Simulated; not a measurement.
Level of theory: DFT PBE, scalar-relativistic, plane waves, PAW. All cells share a 420 eV cutoff and Γ-centred k meshes spaced at most about 0.3 Å⁻¹ (about 0.25 or finer for metals, 2π included). No spin polarisation.

Temperature and zero-point effects are left out.

Question: Which of these relaxed structures of Cu4Bi2S is the lowest in energy?
A. Space group F-43m (No. 216), cubic, a = 8.330 Å. Cu is surrounded by 1 S at 2.14 Å, 3 Cu at 2.39 Å, 6 Bi at 3.41–3.53 Å and 3 Cu at 3.50 Å; around Bi on its first site lie 12 Cu at 3.41 Å and 4 Bi at 3.61 Å; Bi on its second site has 12 Cu at 3.53 Å, 4 Bi at 3.61 Å and 4 S at 3.61 Å; S is surrounded by 4 Cu at 2.14 Å and 4 Bi at 3.61 Å.
B. Space group P4/mmm (No. 123), tetragonal, a = 5.832 Å, c = 4.018 Å. Around Cu lie 1 S at 2.35 Å, 2 Cu at 2.51 Å and 4 Bi at 2.89 Å; Bi is surrounded by 8 Cu at 2.89 Å; S is surrounded by 4 Cu at 2.35 Å.
C. Space group I4/mmm (No. 139), tetragonal, a = 5.787 Å, c = 8.088 Å. Cu has 1 S at 2.34 Å, 2 Cu at 2.48 Å and 4 Bi at 2.89 Å; Bi has 8 Cu at 2.89 Å; around S lie 4 Cu at 2.34 Å.
D. Space group P6/mmm (No. 191), hexagonal, a = 4.177 Å, c = 10.465 Å. Cu on its first site is surrounded by 3 S at 2.41 Å and 3 Cu at 2.41 Å; around Cu on its second site lie 3 Cu at 2.41 Å and 6 Bi at 2.90 Å; around Bi lie 6 Cu at 2.90 Å, 1 Bi at 3.23 Å and 1 S at 3.62 Å; S has 6 Cu at 2.41 Å and 2 Bi at 3.62 Å.
E. Space group P-3m1 (No. 164), trigonal, a = 4.119 Å, c = 9.137 Å. Cu on its first site is surrounded by 6 Cu at 2.50–2.51 Å, 3 Cu at 2.85 Å, 1 Bi at 3.02 Å and 3 Bi at 3.27 Å; Cu on its second site has 4 Cu at 2.37–2.51 Å, 3 Bi at 2.78 Å, 3 Cu at 2.85 Å and 1 S at 3.38 Å; around Bi lie 3 Cu at 2.78 Å, 1 Cu at 3.02 Å, 3 S at 3.07 Å and 3 Cu at 3.27 Å; S has 6 Bi at 3.07 Å and 2 Cu at 3.38 Å.

Answer: E. The next of these, D, lies 21 meV/atom higher. Counting Bi or Cu atoms around S (for each partner element, those within 1.25 times its shortest distance or 1.15 times the sum of covalent radii, where it is the nearest in units of that sum or under 1.3; the shortest distance is added where it exceeds 1.18 times the sum of covalent radii): E has S 6 from 3.1 Å; D has S 6; A has S 4; C has S 4; B has S 4. All come from invented guesses. Even the lowest of the cells shown lies +0.10 eV/atom against the elements.

The k mesh leaves some 4 meV/atom of noise in the energy of each metallic cell. These runs have no spin–orbit coupling, which can matter for Bi. No Hubbard U is applied to the 3d shell of Cu. Cells relaxed within their symmetry can be saddle points. Some types were kept out of the candidates beforehand, so the set may lack a known form.
